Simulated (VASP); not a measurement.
CdAu:

```
Cd Au
1.0
     0.00000    2.55280    2.55280
     2.55280    0.00000    2.55280
     2.55280    2.55280    0.00000
Cd Au
1 1
Direct
  0.00000 0.00000 0.00000
  0.50000 0.50000 0.50000
```

The cell was built by a generator and needn't be a form met in nature.

Program: VASP 6.6.1. Alike in all runs: task single point; no spin polarisation; cell as given; k mesh 6 × 6 × 6; cutoff (eV) 520; smearing methfessel-paxton 0.0687 eV.

Task: Order these runs on this cell by their pressure, lowest first.
A. level PBE; potentials or basis VASP PAW PBE potentials, release 64 (Cd, Au)
B. level LDA; potentials or basis VASP PAW LDA potentials, release 64 (Cd, Au)
C. level revPBE; potentials or basis VASP PAW PBE potentials, release 64 (Cd, Au)

Result: B (35.8 GPa), A (49.1 GPa), C (52.1 GPa).

Caveats: the pressure on the cell as given is tens of GPa; the PAW data sets were made with another functional, which shifts forces and pressure a little (some runs).

Wall-clock times with 2 atoms in the input: LDA single point, 13 s; revPBE single point, 16 s; PBE single point, 26 s. They ran on one MPI rank of AMD EPYC 7R43 (Zen 3). Launch command: `mpirun -np 1 vasp_std > vasp.out`. Each time covers all that its run computed. The hosts were shared with other jobs.
